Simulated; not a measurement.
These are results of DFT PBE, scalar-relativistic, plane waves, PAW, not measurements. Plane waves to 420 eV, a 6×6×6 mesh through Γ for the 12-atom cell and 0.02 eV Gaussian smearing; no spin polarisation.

Formation energies are uncorrected and count from the elements' standard states at the same level.

Problem. Suggest a trial structure for an orthorhombic semiconductor that holds N and 2 more elements, with a gap near 3.0 eV, a formation energy near −1.44 eV/atom and a density near 3.32 g/cm³, in a cell of 12 atoms. Its symmetry should be Cmc2_1 (No. 36).

Solution. ScAl2N3, space group Cmc2_1 (No. 36). Sc is surrounded by 4 N at 2.10–2.17 Å, 1 N at 2.85 Å, 8 Al at 3.09–3.25 Å and 2 Sc at 3.22 Å; around Al lie 4 N at 1.90–1.93 Å, 4 Sc at 3.09–3.25 Å, 6 Al at 3.11–3.24 Å and 1 N at 3.12 Å; N on a site of symmetry 1 is surrounded by 3 Al at 1.90 Å and 1 Sc at 2.10 Å; N on a site of symmetry m is surrounded by 2 Al at 1.93 Å and 2 Sc at 2.12–2.17 Å.

```cif
data_structure
_symmetry_space_group_name_H-M 'Cmc2_1'
_symmetry_Int_Tables_number 36
_cell_length_a 9.8772
_cell_length_b 5.6807
_cell_length_c 5.0210
_cell_angle_alpha 90.000
_cell_angle_beta 90.000
_cell_angle_gamma 90.000
_cell_volume 281.72
loop_
_atom_site_label
_atom_site_type_symbol
_atom_site_symmetry_multiplicity
_atom_site_Wyckoff_symbol
_atom_site_fract_x
_atom_site_fract_y
_atom_site_fract_z
_atom_site_occupancy
Sc1 Sc 4 a 0.00000 0.67776 0.98090 1
Al1 Al 8 b 0.67120 0.66450 0.99733 1
N1 N 8 b 0.68092 0.65154 0.37596 1
N2 N 4 a 0.00000 0.69082 0.41250 1
```

| Item | Value |
| --- | --- |
| Volume per atom | 11.74 Å³ |
| Density | 3.32 g/cm³ |
| Formation energy | −1.437 eV/atom |
| Gap on the 6×6×6 mesh of the 12-atom cell | 2.98 eV |

The cell was found from a structure generator's guess, not taken from experiment. The answer needn't be unique; the calculation gave this one.

Kohn–Sham gaps at this level usually fall short of measured ones. A structure relaxed within its symmetry needn't be a true minimum.

Wall time of the runs with 12 atoms in the input, where recorded: PBE single point, 3.9 s; PBE cell relaxation (2 runs), 29 to 60 s each. They ran on one thread of Intel Xeon 6975P-C (Granite Rapids). Launch command: `dft run input.yaml --threads 1 --pin off --max-ram 2560MiB --backend cpu --events-out ev --progress --plain --runs-dir out`. The times give a sense of scale, and aren't a controlled comparison. The hosts were shared with other jobs. The program was a development build.
